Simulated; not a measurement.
All numbers below come from an electronic-structure code, DFT PBE, scalar-relativistic, plane waves, PAW. All cells share a 420 eV cutoff and Γ-centred k meshes spaced at most about 0.3 Å⁻¹ (about 0.25 or finer for metals, 2π included). No spin polarisation.

All energies are static (0 K, no zero-point motion).

Two relaxed structures of TlSi2:

A.

```yaml
crystal:
  lattice:
    - [8.50586, 0.00000, 0.00000]
    - [-4.25293, 7.36629, 0.00000]
    - [0.00000, 0.00000, 3.76608]
  atoms:
    - { symbol: Tl, position: [0.33333, 0.66667, 0.00000] }
    - { symbol: Tl, position: [0.66667, 0.33333, 0.00000] }
    - { symbol: Tl, position: [0.00000, 0.00000, 0.50000] }
    - { symbol: Si, position: [0.28562, 0.00000, 0.00000] }
    - { symbol: Si, position: [0.71438, 0.71438, 0.00000] }
    - { symbol: Si, position: [0.00000, 0.28562, 0.00000] }
    - { symbol: Si, position: [0.45368, 0.00000, 0.50000] }
    - { symbol: Si, position: [0.54632, 0.54632, 0.50000] }
    - { symbol: Si, position: [0.00000, 0.45368, 0.50000] }
```

B.

```yaml
crystal:
  lattice:
    - [0.00000, 3.93910, 3.93910]
    - [3.93910, 0.00000, 3.93910]
    - [3.93910, 3.93910, 0.00000]
  atoms:
    - { symbol: Tl, position: [0.50000, 0.50000, 0.50000] }
    - { symbol: Tl, position: [0.75000, 0.75000, 0.75000] }
    - { symbol: Si, position: [0.12500, 0.12500, 0.12500] }
    - { symbol: Si, position: [0.62500, 0.12500, 0.12500] }
    - { symbol: Si, position: [0.12500, 0.12500, 0.62500] }
    - { symbol: Si, position: [0.12500, 0.62500, 0.12500] }
```

**Question.** Which would you expect to be lower, and how large is the difference?

**Answer.** B is lower, by 145 meV/atom. A has space group P-62m (No. 189), 26.2 Å³/atom and no gap on its mesh; B has the cubic Laves (C15) type, space group Fd-3m (No. 227), 20.4 Å³/atom and no gap. Counting Si atoms around Tl (those within 1.25 times the shortest such distance or 1.15 times the sum of covalent radii; the shortest distance is added where it is long for a bond; a slash parts the counts of unlike sites), A has Tl 6 from 3.1 Å/9 from 3.1 Å and B has Tl 12 from 3.3 Å. A holds Si–Si chains (shortest 2.36 Å); in B the shortest Si–Si distance is 2.79 Å, near bonding range too. The denser one is the lower, and pressure would at first widen the difference. Even the lower one lies +0.52 eV/atom against the reference forms of the elements (uncorrected), so neither is stable at this level. In A, around Tl on a site of symmetry -6 lie 9 Si at 3.06–3.12 Å and 2 Tl at 3.77 Å; Tl on a site of symmetry -62m is surrounded by 6 Si at 3.07 Å; Si on its first site has 2 Si at 2.36 Å and 4 Tl at 3.06–3.07 Å; 1 more site not described. In B, Tl has 12 Si at 3.27 Å and 4 Tl at 3.41 Å; around Si lie 6 Si at 2.79 Å and 6 Tl at 3.27 Å. Both come from invented guesses. The lowest form computed isn't among them: it has space group R3m (No. 160), 24.5 Å³/atom and lies 280 meV/atom below the best shown.

Spin–orbit coupling, which can matter for Tl, is left out. Cells relaxed within their symmetry can be saddle points. Some candidate types were left out of the draw beforehand, so a known form may be missing.
